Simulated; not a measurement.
## Structures of Ti2B3: which is lowest?

Plane-wave DFT with scalar-relativistic PAW potentials, cutoff 420 eV, Γ-centred meshes chosen by cell and gap, Gaussian smearing with energies taken to zero width. Every cell was relaxed (cell and atoms) in a run of its own, within the symmetry of its start. Functional: PBE.

Relaxed structures (starts from databases or built by putting these elements on another compound's sites):
A. P-3m1, 5 atoms in the computed cell, a = 3.690 Å, c = 4.565 Å; sites (symmetry × multiplicity) Ti 3m. × 2, B -3m. × 1 + 3m. × 2; start: built
B. C2/m, 5 atoms in the computed cell, a = 5.279 Å, b = 4.413 Å, c = 4.664 Å, β = 96.8°; sites (symmetry × multiplicity) Ti m × 4, B 2/m × 2 + m × 4; start: built

Rank them by energy. Could pressure change the order?

| structure | group | E − E(lowest) (meV/atom) | V (Å³/atom) | gap on mesh (eV) |
| --- | --- | --- | --- | --- |
| B | C2/m | 0.0 | 10.79 | 0.00 |
| A | P-3m1 | 387 | 10.76 | 0.00 |

B is lowest, 387 meV/atom under A. The two lowest differ in volume by under 3 %, too little for a first-order estimate of what pressure does to that pair (other pairs aren't weighed here); with rigid cells even 3 % in favour of the higher one would need about 191 GPa. Other structures may lie lower than all of these, and vibrations aren't counted.

Of two timed runs behind this (PBE cell relaxation; inputs of 5 atoms), the shorter needed 46 s of wall time and the longer 2.8 min, on one thread of Intel Xeon Platinum 8259CL (Skylake/Cascade Lake). Launch command: `dft run input.yaml --threads 1 --pin off --max-ram 2560MiB --backend cpu --events-out ev --progress --plain --runs-dir out`. The hosts were shared with other jobs. The program was a development build.
